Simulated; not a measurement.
A plane-wave DFT run (scalar-relativistic PAW potentials unless the input names others): input and command.

```yaml
crystal:
  lattice:
    - [4.2406028275, 0.0, 0.0]
    - [-2.1203014137, 3.672469776, 0.0]
    - [0.0, 0.0, 10.3956337206]
  atoms:
    - { symbol: Cd, position: [0.0, 0.0, 0.0] }
    - { symbol: Te, position: [0.6666666667, 0.3333333333, 0.1666666667] }
    - { symbol: Cd, position: [0.3333333333, 0.6666666667, 0.3333333333] }
    - { symbol: Te, position: [0.0, 0.0, 0.5] }
    - { symbol: Cd, position: [0.6666666667, 0.3333333333, 0.6666666667] }
    - { symbol: Te, position: [0.3333333333, 0.6666666667, 0.8333333333] }
basis:
  ecutwfc: 420
kpoints:
  mp_grid: { grid: [12, 12, 4] }
hamiltonian:
  xc: pbesol
  hubbard: { sites: [{ species: Te, l: f, u_eff: 30.0 }] }
scf:
  occupations: { method: gaussian, width: 0.1 }
  max_iter: 100
output:
  forces: true
  eigenvalues: true
  stress: true
```

```bash
dft run input.yaml --threads 1 --pin off --max-ram 2560MiB --backend cpu --events-out ev --progress --plain --runs-dir out
```

What will the program do with this input?

The program refuses it, because of a U on a shell that isn't there (hamiltonian.hubbard: not typed → {"sites": [{"species": "Te", "l": "f", "u_eff": 30.0}]}). Without that key it is accepted.

Abridged log:
```
Error: inconsistent input (hamiltonian.hubbard.sites[].l, hamiltonian.hubbard.sites[].shell): the file of Te doesn't list 4f, and it can't be added: PBE doesn't bind the shell 4f of the free atom, whose level lies at +1.11 eV. Type an atom or ion with it (hamiltonian.pseudopotentials.projection_atoms), take another file or name another shell
```